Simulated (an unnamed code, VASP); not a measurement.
**Mg2Ge in VASP and in the unnamed code**

INCAR

```
PREC = Accurate ; ENCUT = 520
EDIFF = 1E-6 ; ISMEAR = -1
SIGMA = 0.02 ; LREAL = F
LASPH = T ; NELM = 60
ALGO = Fast ; ISIF = 2
LWAVE = F ; LCHARG = T
GGA = PE ; LELF = T
LVHAR = T ; NBANDS = 16
```

KPOINTS

```
regular mesh
0
Gamma
  8 8 8
```

Contents of POSCAR:

```
Mg2Ge
1.0
    0.0000000000      3.2792308945      3.1511929697
    3.2792308945      0.0000000000      3.1511929697
    3.2792308945      3.2792308945      0.0000000000
Ge Mg
1 2
Direct
    0.0000000000      0.0000000000      0.0000000000
    0.2500000000      0.2500000000      0.2500000000
    0.7500000000      0.7500000000      0.7500000000
```

Input for the unnamed code:

```yaml
crystal:
  lattice:
    - [0.0, 3.2792308945, 3.1511929697]
    - [3.2792308945, 0.0, 3.1511929697]
    - [3.2792308945, 3.2792308945, 0.0]
  atoms:
    - { symbol: Ge, position: [0.0, 0.0, 0.0] }
    - { symbol: Mg, position: [0.25, 0.25, 0.25] }
    - { symbol: Mg, position: [0.75, 0.75, 0.75] }
kpoints:
  mp_grid: { grid: [8, 8, 8] }
  band_path:
    path:
      - [0.0, 0.0, 0.0]
      - [0.5, 0.0, 0.5]
      - [0.625, 0.25, 0.625]
      - [0.375, 0.375, 0.75]
      - [0.5, 0.5, 0.5]
      - [0.5, 0.25, 0.75]
    npoints: 1
hamiltonian:
  xc: pbe
scf:
  occupations: { method: fermi_dirac, width: 0.02 }
  n_extra_bands: 4
output:
  forces: true
  stress: true
  eigenvalues: true
```

Change from the starting cell: epitaxial_xy strain +3.0%.

Alike in both runs: task single point; functional PBE; k mesh 8 × 8 × 8; occupations fermi-dirac, width 0.02 eV; no spin polarisation.

|  | VASP | unnamed code |
| --- | --- | --- |
| version | VASP 6.6.1 | unnamed code |
| potentials or method | VASP PAW PBE potentials, release 64 (Ge_d, Mg) | plane waves, PAW |
| plane-wave cutoff (eV) | 520 | 420 |
| valence electrons in the cell | 18 | 34 |

|  | VASP | unnamed code | unnamed code less VASP |
| --- | --- | --- | --- |
| pressure (GPa) | -1.3 | -1.1 | +0.19 |
| largest component of the traceless stress (GPa) | 2.16 | 2.16 | -0.002 |

The two sets of potentials don't hold the same shells in valence.
